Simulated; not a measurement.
Molecular dynamics of PaAs₂ in the UAs2-type structure

Method: PBE, scalar-relativistic; collinear spin; PAW, 420 eV, Γ-centred 2×4×2 mesh, 0.05 eV Gaussian smearing; PAW files: the program's generated set soft_2.

The start was a prototype's sites filled with these elements; the Crystallography Open Database holds the compound in this structure.

A 2×1×1 supercell of the relaxed crystal (12 atoms) starts from its ideal positions with Maxwell–Boltzmann velocities for 600 K; NVT with a Langevin thermostat, time step 3.0 fs.

```xyz
12
Lattice="8.029 0.000 0.000 0.000 4.014 0.000 0.000 0.000 8.161" Properties=species:S:1:pos:R:3 pbc="T T T"
Pa    2.007    0.000    2.291
Pa    0.000    2.007    5.870
As    2.007    0.000    5.228
As    0.000    2.007    2.932
As    0.000    0.000    0.000
As    2.007    2.007    0.000
Pa    6.022    0.000    2.291
Pa    4.014    2.007    5.870
As    6.022    0.000    5.228
As    4.014    2.007    2.932
As    4.014    0.000    0.000
As    6.022    2.007    0.000
```

Starting moments (μB, in the order of the atoms): 0.05, 0.05, 0.0, 0.0, 0.0, 0.0, 0.05, 0.05, 0.0, 0.0, 0.0, 0.0.

Q: How do temperature, potential energy and pressure develop over the first steps?

A: Kinetic energy flows into the lattice: the temperature goes from 550 K to a minimum of 214 K at 57 fs and stands at 440 K after 120 fs, with the potential energy 42 meV/atom over the start. Starting from the bottom of their wells, the modes swing together and trade kinetic for potential energy, and the thermostat adds or takes energy besides: kinetic plus potential energy has changed by 28 meV/atom at the last step. On so few atoms its random kicks make the temperature jump from step to step. The run is far too short for thermal averages. The temperature counts 3N degrees of freedom, and the pressure holds the kinetic part.

```
t (fs)  T (K)  E_pot − E_pot(0) (meV/atom)  P (GPa)  rms shift (Å)
   0.0    550                          0.0     0.27          0.000
   3.0    471                          0.4     0.24          0.010
   6.0    519                          1.4     0.30          0.020
   9.0    522                          3.1     0.35          0.030
  12.0    551                          5.4     0.44          0.040
  15.0    460                          8.2     0.46          0.050
  18.0    444                         11.4     0.54          0.059
  21.0    430                         15.0     0.63          0.067
  24.0    404                         18.7     0.72          0.075
  27.0    423                         22.8     0.85          0.083
  30.0    418                         27.1     0.97          0.091
  33.0    407                         31.4     1.10          0.098
  36.0    344                         35.3     1.17          0.104
  39.0    310                         38.7     1.26          0.110
  42.0    314                         42.2     1.36          0.115
  45.0    293                         45.5     1.44          0.120
  48.0    264                         48.6     1.51          0.125
  51.0    233                         51.4     1.57          0.129
  54.0    231                         53.9     1.63          0.133
  57.0    214                         56.4     1.68          0.137
  60.0    233                         58.5     1.74          0.141
  63.0    238                         59.5     1.75          0.144
  66.0    222                         59.6     1.73          0.146
  69.0    298                         58.6     1.73          0.147
  72.0    341                         56.5     1.69          0.148
  75.0    445                         53.6     1.66          0.148
  78.0    498                         50.7     1.60          0.148
  81.0    596                         47.8     1.56          0.148
  84.0    530                         45.1     1.43          0.148
  87.0    498                         43.2     1.33          0.149
  90.0    546                         41.8     1.30          0.151
  93.0    528                         40.7     1.22          0.152
  96.0    525                         40.0     1.17          0.154
  99.0    505                         40.0     1.13          0.156
 102.0    589                         40.3     1.15          0.159
 105.0    566                         40.4     1.10          0.162
 108.0    491                         40.7     1.03          0.165
 111.0    480                         40.9     1.00          0.167
 114.0    462                         41.0     0.96          0.169
 117.0    438                         41.4     0.93          0.171
 120.0    440                         42.0     0.93          0.173
```

Q: At t = 78.0 fs the atoms stand as follows. Give the forces (eV/Å).
```xyz
12
Lattice="8.029 0.000 0.000 0.000 4.014 0.000 0.000 0.000 8.161" Properties=species:S:1:pos:R:3 pbc="T T T"
Pa    2.128   -0.023    2.279
Pa    0.045    2.126    5.885
As    2.080    0.044    5.242
As   -0.005    2.024    3.008
As    0.259   -0.137    0.106
As    1.967    1.962   -0.061
Pa    6.015   -0.064    2.265
Pa    4.058    2.148    5.863
As    6.044    0.027    5.190
As    4.142    1.920    2.888
As    3.955   -0.218    0.017
As    6.036    1.939    0.038
```

A: 
```
atom     Fx     Fy     Fz
 Pa1  -0.60  -0.08   0.77
 Pa2  -0.33  -0.80  -0.15
 As3  -0.21   0.43  -0.11
 As4   0.44  -0.33  -0.44
 As5  -1.13   0.68  -0.49
 As6   0.59  -0.44   0.47
 Pa7   1.07   0.13  -0.17
 Pa8   0.15  -1.38  -0.22
 As9   0.21   0.50   0.35
As10  -0.78   0.45   0.32
As11   0.44   0.89  -0.12
As12   0.15  -0.06  -0.21
```

Run time: 8.8 min on 8 threads of Arm Neoverse V1 (shared host), peak memory 1.7 GiB.

These numbers lack spin–orbit coupling. The starting moments died out; a magnetic state reached from other starts isn't excluded. The k-mesh is coarse, so small energy differences aren't converged.
